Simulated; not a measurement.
Theory: DFT PBE, scalar-relativistic, plane waves, PAW. Settings: cutoff 420 eV, Γ-centred meshes spaced at most about 0.3 Å⁻¹, and about 0.25 Å⁻¹ or finer for metals (2π included), Gaussian smearing. Spin is collinear.

Temperature and zero-point effects are left out.

Question: Order these relaxed structures of EuH4 by energy, lowest first, with the energy over the lowest of them.
1. (parallel moments up to 6.1 μB) Space group P6/mmm (No. 191), hexagonal, a = 3.664 Å, c = 3.867 Å. Eu has 2 H at 1.93 Å; around H on a site of symmetry mmm lie 6 H at 1.83 Å (long contacts); around H on a site of symmetry 6/mmm lie 6 H at 1.83 Å and 2 Eu at 1.93 Å.
2. (parallel moments up to 6.3 μB) Space group I4/mmm (No. 139), tetragonal, a = 4.455 Å, c = 4.139 Å. Eu has 8 H at 2.32 Å and 8 H at 2.52 Å; around H lie 2 H at 1.50 Å, 1 H at 2.12 Å, 2 Eu at 2.32 Å, 1 H at 2.34 Å and 2 Eu at 2.52 Å.
3. (parallel moments up to 6.0 μB) Space group I4/mmm (No. 139), tetragonal, a = 4.071 Å, c = 6.826 Å. Eu is surrounded by 4 H at 2.04 Å and 2 H at 2.28 Å; H on a site of symmetry 4mm has 5 H at 2.26–2.33 Å and 1 Eu at 2.28 Å; H on a site of symmetry mmm has 2 Eu at 2.04 Å and 4 H at 2.33 Å.
4. (parallel moments up to 6.1 μB) Space group P6/mmm (No. 191), hexagonal, a = 4.381 Å, c = 4.430 Å. Eu has 8 H at 2.19–2.22 Å; H on a site of symmetry mmm has 2 Eu at 2.19 Å and 4 H at 2.19 Å; H on a site of symmetry 6/mmm is surrounded by 2 Eu at 2.22 Å.

Answer: 2 (0 meV/atom), 4 (507 meV/atom), 3 (543 meV/atom), 1 (654 meV/atom). Counting H atoms around Eu (those within 1.25 times the shortest such distance or 1.15 times the sum of covalent radii; a plus sign parts nearer from farther groups): cell 2 has Eu 16; cell 4 has Eu 8; cell 3 has Eu 4+2; cell 1 has Eu 2. All come from invented guesses. The lowest form computed isn't among them: it has space group I4/mmm (No. 139), 9.5 Å³/atom and lies 149 meV/atom below the best shown.

With hydrogen, zero-point motion can shift such differences by 10 meV/atom or more. The 4f shell of Eu is treated without a Hubbard U, which places its levels poorly. Another magnetic order may lie lower. Cells relaxed within their symmetry can be saddle points. Some types were kept out of the candidates beforehand, so the set may lack a known form.
